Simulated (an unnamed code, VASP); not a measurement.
MgF2: VASP beside the unnamed code

```
Mg F
1.0
     2.98233    0.00000    0.00000
    -1.49116    2.58277    0.00000
     0.00000    0.00000    5.70350
Mg F
1 2
Direct
  0.00000 0.00000 0.00000
  0.33333 0.66667 0.19956
  0.33333 0.66667 0.80044
```

Change from the starting cell: species swapped into the MoSe2 type (P-6m2, No. 187).

Alike in both runs: functional PBE; k mesh 9 × 9 × 2; occupations gaussian, width 0.1 eV; no spin polarisation.

The unnamed code relaxed the structure, and its values are those at the end. VASP's run is a single point on that final structure, the one shown.

|  | VASP | unnamed code |
| --- | --- | --- |
| version | VASP 6.6.1 | unnamed code |
| potentials or method | VASP PAW PBE potentials, release 64 (Mg, F) | scalar-relativistic, plane waves, PAW |
| plane-wave cutoff (eV) | 520 | 420 |
| valence electrons in the cell | 16 | 24 |

The unnamed code gave:

- gap on the k mesh at the Fermi level (eV): 5.48
- least direct gap on the mesh (eV): 5.69
- pressure (GPa): 0.2
- rms of the force components (eV/Å): 0.002

Task: What did VASP give for the same quantities?

Result: gap on the k mesh at the Fermi level (eV): 5.43; least direct gap on the mesh (eV): 5.64; pressure (GPa): -0.3; rms of the force components (eV/Å): 0.018.

With one functional, cell and mesh, what is left measures potentials, basis and numerics. The two sets of potentials don't hold the same shells in valence.

Caveats: the k mesh is coarse (spacing up to 0.55 Å⁻¹), so the values aren't converged; an odd mesh through Γ misses points on the zone boundary, where band edges often lie.

Time and hardware:

|  | VASP | unnamed code |
| --- | --- | --- |
| wall time | not given | 43 s |
| run on | 1 core | 1 thread |
| processor | Intel Xeon Platinum 8259CL (Skylake/Cascade Lake) | Intel Xeon 6975P-C (Granite Rapids) |
| launch command | `mpirun -np 1 vasp_std > vasp.out` | `dft run input.yaml --threads 1 --pin off --max-ram 2048MiB --backend cpu --events-out ev --progress --plain --runs-dir out` |

Each run was timed once on a shared host, so it is rough. The unnamed code's time covers its whole relaxation, of 29 steps. The unnamed code was a development build.
